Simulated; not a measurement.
An input:

```yaml
crystal:
  lattice:
    - [3.2403910505, 0.0, 0.0]
    - [0.0, 3.2403910505, 0.0]
    - [0.0, 0.0, 3.2403910505]
  atoms:
    - { symbol: Pb, position: [0.0, 0.0, 0.0] }
hamiltonian:
  xc: revpbe
  pseudopotentials:
    kind: paw
    paw:
      Pb: "pseudopotentials/Pb.paw"
basis:
  ecutwfc: 420
  fft_grid_basis: typed
kpoints:
  mp_grid: { grid: [11, 11, 11], shift: [0, 0, 0] }
magnetization:
  spin_polarized: false
scf:
  occupations: { method: fermi_dirac, width: 0.1 }
  lower_state_search: "off"
output:
  stress: true
```

and its output:

```
Engine: dft, aarch64-unknown-linux-gnu
Pseudopotentials: kind: paw
Pseudopotential: Pb, paw, valence charge 14, recommended cutoff 420 eV (normal) 
Functional definition: revPBE
  parameter kappa = 1.245
  parameter beta = 0.06672455060314922
  exchange = pbe_x(kappa = kappa, mu = beta*pi^2/3)
  correlation = pbe_c(beta = beta)
Crystal: 1 atoms, lattice volume = 34.025 Å³
Basis set: ecut = 420 eV, 691 PW (Γ)
Bands: 11, of which v1, the nominal top of the filled ones, is band 7 counted from 1 (6 counted from 0)
Symmetry: 48 space group operations
Space group: Pm-3m (ITA 221), of the structure as read, at distance tolerance 3.2e-5 Å
k-points: 56 of 1331
Non-local potential: Pb, projectors of the file, l = 0: 2, l = 1: 2, l = 2: 2, l = 3: 2
PAW form: soft (Blöchl's): semilocal exchange-correlation on the pseudo side does not see the compensation charge
PAW frozen core: Pb, regenerated for the run's functional, and the local potential with it (the file was generated under x = pbe(κ = 0.804, μ = 0.2195149727645171), c = pbe(β = 0.06672455060314922))
PAW one-centre angular grid: Pb, 590 points (default); XC on 64 Gauss nodes
Initial density: superposition of atomic densities (neutral atoms: chi_scale 0, normalization atom), corrected by the library's trained network
Initial wavefunctions: pseudopotential atomic-orbital guess
Functional: x = revpbe(κ = 1.245, μ = 0.2195149727645171), c = pbe(β = 0.06672455060314922)
SCF iter   1: F=—  HF=-11917.089781 eV  |F-HF|=—  |Δ(HF+E_count)|=         —  Δρ=1.71e-3  dr2=7.04e-4  ethr=1.77e-3  ⟨swp⟩=5.5  Hψ=4004  notcnv=0
SCF iter   2: F=—  HF=-11917.089042 eV  |F-HF|=—  |Δ(HF+E_count)|=   7.39e-4  Δρ=5.76e-4  dr2=8.65e-5  ethr=5.03e-6  ⟨swp⟩=2.0  Hψ=1402  notcnv=0
SCF iter   3: F=—  HF=-11917.089051 eV  |F-HF|=—  |Δ(HF+E_count)|=   8.64e-6  Δρ=1.06e-4  dr2=2.82e-6  ethr=6.18e-7  ⟨swp⟩=2.0  Hψ=992  notcnv=0
SCF iter   4: F=—  HF=-11917.089059 eV  |F-HF|=—  |Δ(HF+E_count)|=   7.60e-6  Δρ=4.34e-5  dr2=4.02e-7  ethr=2.01e-8  ⟨swp⟩=2.0  Hψ=1007  notcnv=0
iter 5 did not close the SCF: its close was put off for the readings that it lacked (scf_convergence_deferred on its scf_iter line)
SCF iter   5: F=-11917.089059 eV  HF=-11917.089059 eV  |F-HF|=2.06e-10  |Δ(HF+E_count)|=   2.49e-8  Δρ=6.16e-6  dr2=9.82e-9  ethr=2.87e-9  ⟨swp⟩=2.1  Hψ=985  notcnv=0
SCF iter   6: F=-11917.089059 eV  HF=-11917.089059 eV  |F-HF|=3.46e-11  |Δ(HF+E_count)|=   4.86e-9  Δρ=9.61e-7  dr2=3.84e-10  ethr=7.01e-11  ⟨swp⟩=1.7  Hψ=1900  notcnv=0
SCF 1 converged in 6 iterations: F = -11917.089059 eV  dr2 = 3.84e-10
SCF converged after 6 iterations
Free energy (F): -11917.089059 eV
Harris-Foulkes:  -11917.089059 eV  (|F-HF|=3.46e-11)
Internal energy: -11917.065103 eV  (E = F + TS)
E sigma→0 (E₀):  -11917.077081 eV
Entropy (-TS):   -0.023956 eV (-23.956 meV/atom)
Fermi energy:    9.148756 eV
--- Per-component energies (eV) ---
  E_band       = -59.253732
  E_kinetic    = 288.998987
  E_local      = -1134.602562  (includes V_loc(G=0)·N_el)
  E_nonlocal   = 349.559177
  E_hartree    = 452.445947
  E_xc         = -220.335523
  E_vxc        = -131.473296  (∫ρ·V_xc dr)
  E_paw        = -10417.565390  (= ΣΔE_a)
  E_vpaw       = -336.627227  (= ΣTr[D̂ρ^β])
  E_aug_tail   = 0.000046  (compensation charges beyond the density's cutoff)
  E_ewald      = -1235.621122
  E_core_change = 0.055338  (= ΣΔE_core)
  E_smearing   = -0.023956  (= −TS)
  E_closure    = -0.000000  (closes the sum)
  Σ components = -11917.089059   (vs F -11917.089059, Δ=0.00e0)
--- Stress (GPa, compression-positive) ---
        1.533989       0.000000       0.000000
       -0.000000       1.533989      -0.000000
        0.000000       0.000000       1.533989
  P = ⅓ Tr σ = 1.5340 GPa (15.340 kbar)
```

Timing: the revPBE equation of state behind this needed 0.62 s of wall time on 2 threads of Arm Neoverse V2. The host was shared with other jobs. The program was a development build.
